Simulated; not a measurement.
Here is a calculation.

Contents of input.yaml:

```yaml
crystal:
  lattice:
    - [2.918, 0.0, 0.0]
    - [0.0, 2.918, 0.0]
    - [0.0, 0.0, 4.18952]
  atoms:
    - { symbol: Ag, position: [0.0, 0.0, 0.0] }
    - { symbol: Au, position: [0.5, 0.5, 0.5] }
hamiltonian:
  xc: r2scan
  pseudopotentials: { kind: paw }
kpoints:
  mp_grid: { grid: [9, 9, 6] }
scf:
  occupations: { method: fermi_dirac, width: 0.05 }
output:
  forces: true
  stress: true
  eigenvalues: true
relax:
  f_tol: 0.01
  max_steps: 40
  cell: { stress_tol: 0.05, p_target: 10.0 }
```

Potentials or basis: built-in PAW.

Run with:

```bash
$ dft run input.yaml --threads 2 --pin off --max-ram 5632MiB --backend cpu --events-out ev --progress --plain --runs-dir out
```

Question: What does it give for the relaxed volume?

Answer: 16.29 Å³/atom.

Question: What does it give for the relaxed cell?

Answer: a = 2.821 Å, b = 2.821 Å, c = 4.093 Å, α = 90.00°, β = 90.00°, γ = 90.00°.

Question: Estimate the band gap on the k mesh.

Answer: None (metal or under the smearing width).

Final structure:
```
CELL_PARAMETERS angstrom
2.82128 0.00000 0.00000
0.00000 2.82128 0.00000
0.00000 0.00000 4.09262
ATOMIC_POSITIONS crystal
Ag 0.00000 0.00000 0.00000
Au 0.50000 0.50000 0.50000
```

Caveat: the PAW data sets come from PBE, with cores solved anew for the run's functional, which leaves a small shift of forces and pressure. Spin-orbit coupling is left out, which matters for the levels of Au.

Timing: the r2SCAN cell relaxation behind this (2 atoms in its input) took 14 s of wall time on 2 threads of Intel Xeon Platinum 8488C (Sapphire Rapids), with a peak memory of 0.52 GiB. The host was shared with other jobs. The program was a development build.
